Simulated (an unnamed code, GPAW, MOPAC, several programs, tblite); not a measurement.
**Many methods on one cell: BiTeBr (Janus 2H monolayer)**

BiTeBr as a Janus 2H monolayer, relaxed with r2SCAN in the unnamed code, was computed with several methods. The sheet's in-plane cell has a = 4.201 Å, b = 4.201 Å (γ = 120.0°), and its outermost atoms lie 3.84 Å apart along the normal. Bi has 3 Te at 3.04 Å and 3 Br at 3.14 Å; Te has 3 Bi at 3.04 Å; Br has 3 Bi at 3.14 Å. The structure was generated, not taken from experiment, and needn't be the ground state; spin polarisation is off.

```xyz
3
Lattice="4.2005 0.0000 0.0000 -2.1003 3.6378 0.0000 0.0000 0.0000 31.0287" Properties=species:S:1:pos:R:3 pbc="T T F"
Bi    0.0000    2.4252    9.0540
Te    2.1003    1.2126   10.8918
Br    2.1003    1.2126    7.0542
```
Periodic in the plane only; c spans the vacuum.

Gaps and times are for a single point on this cell. Times are rough, from shared hosts (Arm Neoverse V1), and each method has its own mesh and cell size. PM6 (MOPAC), PM7 (MOPAC), GFN1-xTB (tblite), GFN2-xTB (tblite) treat a cluster of cells at its zone centre, which samples few k points: where these miss a band edge, the gap comes out too large for that reason alone. Gaps from k meshes are read at a limited set of points (mesh, symmetry points, PBE's band edges), so each method's own least gap may be somewhat smaller. xTB and the PM methods were fitted mostly to molecules, and can miss a solid's gap by electronvolts. Minimal bases can be far off for gaps. GLLB-SC's gap includes the derivative discontinuity. d marks a direct gap, i an indirect one (no mark: not told apart), a dash a value that wasn't computed or didn't pass its checks.

```json
{"method": "PM6 (MOPAC)", "kind": "semi-empirical", "gap (eV)": "5.23", "atoms computed": "27"}
{"method": "PM7 (MOPAC)", "kind": "semi-empirical", "gap (eV)": "6.35", "atoms computed": "27"}
{"method": "GFN1-xTB (tblite)", "kind": "tight binding", "gap (eV)": "2.69", "atoms computed": "27"}
{"method": "GFN2-xTB (tblite)", "kind": "tight binding", "gap (eV)": "2.42", "atoms computed": "27"}
{"method": "PBE/single zeta (GPAW)", "kind": "small basis", "gap (eV)": "2.05 i", "atoms computed": "3"}
{"method": "light PBE (260 eV and a coarse mesh)", "kind": "light plane-wave", "gap (eV)": "1.86 i", "atoms computed": "3", "processor time": "7.8 s"}
{"method": "PBE", "kind": "semilocal", "gap (eV)": "1.85 i", "atoms computed": "3", "processor time": "35 s"}
{"method": "r2SCAN", "kind": "semilocal", "gap (eV)": "2.09 i", "atoms computed": "3", "processor time": "83 s"}
{"method": "GLLB-SC (GPAW)", "kind": "model potential", "gap (eV)": "2.96", "atoms computed": "3"}
```

Against r2SCAN (2.09 eV) and with closed or daggered gaps left aside, the nearest gap at the points sampled is that of PBE/single zeta (GPAW) (-0.04 eV) and the farthest that of PM7 (MOPAC) (+4.26 eV). r2SCAN is only a yardstick of convenience: semilocal gaps usually lie below measured ones, which GLLB-SC and hybrids aim to mend.

Spin-orbit coupling is left out; in compounds of Pb, Bi, Tl or Hg it can lower a gap by up to about 1 eV, split its edges or invert the bands.
